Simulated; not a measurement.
## AlAs: a prediction, then the measurements

Level of theory: DFT PBE, scalar-relativistic, plane waves, PAW.

Settings: cutoff 420 eV, Γ-centred mesh 6×6×6 on the computed 10-atom cell, Gaussian smearing of 0.02 eV; no spin polarisation.

Relaxed structure:

Space group F-43m (No. 216). a = 10.726 Å, b = 10.726 Å, c = 10.726 Å, α = 90.00°, β = 90.00°, γ = 90.00°
```tsv
atom	site	symmetry	x	y	z
Al	4d	-43m	0.2500	0.2500	0.7500
Al	16e	.3m	0.3871	0.3871	0.1129
As	16e	.3m	0.1202	0.3798	0.6202
As	4c	-43m	0.2500	0.2500	0.2500
```

| Property | Result |
| --- | --- |
| Space group | F-43m (No. 216) |
| Volume per atom | 30.85 Å³ |
| Formation energy from the elements' standard states (uncorrected) | -0.277 eV/atom |
| Kohn–Sham band gap | 1.00 eV |
| Orbital (Löwdin) character of the top 1 eV of the valence band | As 4p 76 %, Al 3p 20 % |
| Orbital (Löwdin) character of the lowest 1 eV of the conduction band | Al 3s 33 %, Al 3p 33 %, As 4p 12 %, As 4s 12 %, unprojected 11 % |
| Bader charge by site (e) | Al (1 in the cell) 2.02, Al (4 in the cell) 1.89, As (4 in the cell) -1.92, As (1 in the cell) -1.89 |

**Against measurements.**

A measured band gap of AlAs is 2.16 eV (300 K; a printed reference work (monograph)); the calculated 1.00 eV falls short of it by 1.16 eV. Kohn–Sham gaps of semilocal functionals fall short of measured ones as a rule.

Another cell of AlAs relaxed alike, in Pbcn, lies 77 meV/atom lower, so this cell isn't the stable form at this level.

The structure comes from a generated guess; another structure or a mixture of phases may lie lower. Löwdin shares on free-atom orbitals overweight diffuse shells in the empty bands.

Wall-clock times, where recorded: PBE single point (10 atoms), 5.6 min; PBE cell relaxation (2 runs, 10 to 16 atoms), 1.9 to 10 min each. They ran on one thread of Arm Neoverse V1. Launch command: `dft run input.yaml --threads 1 --pin off --max-ram 2560MiB --backend cpu --events-out ev --progress --plain --runs-dir out`. This isn't a like-for-like benchmark. The hosts were shared, so the times are rough. The program was a development build.
